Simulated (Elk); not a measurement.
## A metal with nuclear charge 46.17 (Pd–Ag)

In a virtual crystal each site holds one averaged atom with a fractional nuclear charge, a model of a random alloy or of doping without local disorder.

Elk 11.2.3 (with local patches), all-electron APW+lo, LDA, scalar-relativistic bands, R·Kmax = 7.5, lmax = 8, energies extrapolated to zero smearing, Fermi–Dirac smearing of 0.054 eV, spheres of 2.46 bohr, meshes bcc 17×17×17, fcc 17×17×17, hcp 16×16×9; all structures at 15.79 Å³/atom, hcp at c/a = 1.62. For eight real non-magnetic metals such differences agreed with a second LAPW code within 2 meV/atom on the same meshes, but the meshes themselves leave up to 10 meV/atom. N(EF) comes from the interpolated density of states. The volume was set, not relaxed.

| structure | E − E(bcc, no spin) (meV/atom) | N(EF), interpolated DOS (states/eV/atom) |
| --- | --- | --- |
| bcc | 0.0 | ? |
| fcc | -37.5 | ? |
| hcp | -5.4 | 2.01 |

Fill in "N(EF), interpolated DOS (states/eV/atom)" for the row "fcc".

1.89.

Give the missing entry: row "bcc", column "N(EF), interpolated DOS (states/eV/atom)".

1.23.

Cost: 3 timed runs behind this took 28 to 67 s of wall time each, on one thread of Arm Neoverse N1. Launch command: `OMP_NUM_THREADS=1 elk`. The hosts were shared with other jobs, which can slow a run.
